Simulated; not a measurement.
Li₂Se built on the antifluorite prototype, relaxed with r2SCAN. It is cubic, Fm-3m (No. 225); a = 5.987 Å in the conventional setting, 17.88 Å³ an atom. Se is surrounded by 8 Li at 2.59 Å; Li is surrounded by 4 Se at 2.59 Å.

The axes x, y and z are those of this cell:
```
Se Li
1.0
     0.00000    2.99352    2.99352
     2.99352    0.00000    2.99352
     2.99352    2.99352    0.00000
Se Li
1 2
Direct
  0.00000 0.00000 0.00000
  0.25000 0.25000 0.25000
  0.75000 0.75000 0.75000
```

Unstrained: The PBE gap is indirect, 2.974 eV (Γ to X), below the direct gap of 3.418 eV at Γ. The r2SCAN gap is indirect, 3.478 eV (Γ to X), below the direct gap of 4.096 eV at Γ. The HSE06 gap is indirect, 3.816 eV (Γ to X), below the direct gap of 4.382 eV at Γ. Meshes: PBE 8×8×8, r2SCAN 8×8×8, HSE06 6×6×6. Strains are changes of length per length, and xy shears are angles. After each strain the atoms were relaxed again with r2SCAN within the symmetry that the strain leaves, so tilts or polar shifts that break it weren't tested; points keep the names that they have in the unstrained zone. Calculated for a static, non-magnetic cell.

**Question.** One strain changed the r2SCAN stress by xx +0.03, yy +0.03, zz +0.03, xy +1.03 GPa (compression positive) and the gap by -0.078 eV (PBE), -0.082 eV (r2SCAN), -0.079 eV (HSE06). Which kind of strain was it, and roughly how large?

**Answer.** Xy shear, engineering strain (angle) -3.45 %. The pattern of the stress gives the kind; the size needs the stiffness, so it is an estimate.

**Question.** Estimate what biaxial -1.3 % in x and y, z held does to the gap.

**Answer.** PBE: the gap goes from 2.974 to 2.919 eV (-0.055 eV); with r2SCAN the top three valence levels at Γ, degenerate before, become 2+1 from the top over 46 meV. r2SCAN: the gap goes from 3.478 to 3.425 eV (-0.053 eV). HSE06: the gap goes from 3.816 to 3.762 eV (-0.054 eV). The r2SCAN energy rises by 1.6 meV an atom.

**Question.** One strain changed the r2SCAN stress by xx -2.71, yy -0.60, zz -0.60 GPa (compression positive) and the gap by -0.065 eV (PBE), -0.070 eV (r2SCAN), -0.070 eV (HSE06). Which kind of strain was it, and roughly how large?

**Answer.** Uniaxial +4.07 % along x, other directions held. The pattern of the stress gives the kind; the size needs the stiffness, so it is an estimate.

Spin-orbit coupling is left out.

The meshes of the hybrids are coarse, so their gaps aren't converged to the digits shown.

The splittings at Γ are without spin-orbit coupling, which regroups them where it is of like size or larger.

Wall times with 3 atoms in the input: PBE single point (4 runs), 1.1 to 1.6 s each; r2SCAN single point (4 runs), 2.6 to 4 s each; HSE06 single point (4 runs), 39 to 74 s each. They ran on 2 to 4 threads of Arm Neoverse V1 (where recorded). Launch command of the longest: `dft run input.yaml --threads 2 --pin off --max-ram 2211MiB --backend cpu --events-out ev --progress --plain --runs-dir out`. This isn't a like-for-like benchmark. Some hosts were shared, so the times are rough. The program was a development build.
